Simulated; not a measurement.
Method: DFT PBE, scalar-relativistic, plane waves, PAW. Settings: cutoff 420 eV, Γ-centred meshes spaced at most about 0.3 Å⁻¹, and about 0.25 Å⁻¹ or finer for metals (2π included), Gaussian smearing. No spin polarisation.

All energies are static (0 K, no zero-point motion).

Problem. Which of these relaxed structures of Ti4W is the lowest in energy?
A. Space group Cmmm (No. 65), orthorhombic, a = 5.099 Å, b = 8.410 Å, c = 4.515 Å. Ti on a site of symmetry m2m is surrounded by 2 W at 2.67 Å and 6 Ti at 2.78–2.92 Å; around Ti on a site of symmetry mmm lie 2 Ti at 2.26 Å, 2 Ti at 2.78 Å, 4 Ti at 2.92 Å and 4 W at 3.41 Å; Ti on a second site of symmetry mmm is surrounded by 2 Ti at 2.26 Å and 2 W at 2.55 Å; around W lie 6 Ti at 2.55–2.67 Å and 4 Ti at 3.41 Å.
B. Space group P-3m1 (No. 164), trigonal, a = 2.880 Å, c = 11.853 Å. Ti on its first site is surrounded by 9 Ti at 2.85–2.88 Å and 3 W at 2.91 Å; Ti on its second site has 12 Ti at 2.85–2.96 Å; around W lie 6 W at 2.88 Å and 6 Ti at 2.91 Å.
C. Space group Im-3m (No. 229), cubic, a = 5.935 Å. Around Ti lie 2 W at 2.57 Å and 6 Ti at 2.97 Å; W has 8 Ti at 2.57 Å.

Solution. B. The next of these, A, lies 0.71 eV/atom higher. Counting all near atoms (those within 1.25 times the shortest distance at each site; a plus sign parts nearer from farther groups; a slash parts the counts of unlike sites): B has Ti 12, W 12; A has Ti 2+2/8, W 6; C has Ti 2+6, W 8. All come from invented guesses. Even the lowest of the cells shown lies +0.14 eV/atom against the elements.

Spin–orbit coupling, which can matter for W, is left out. Cells relaxed within their symmetry can be saddle points. Some candidate types were left out of the draw beforehand, so a known form may be missing.
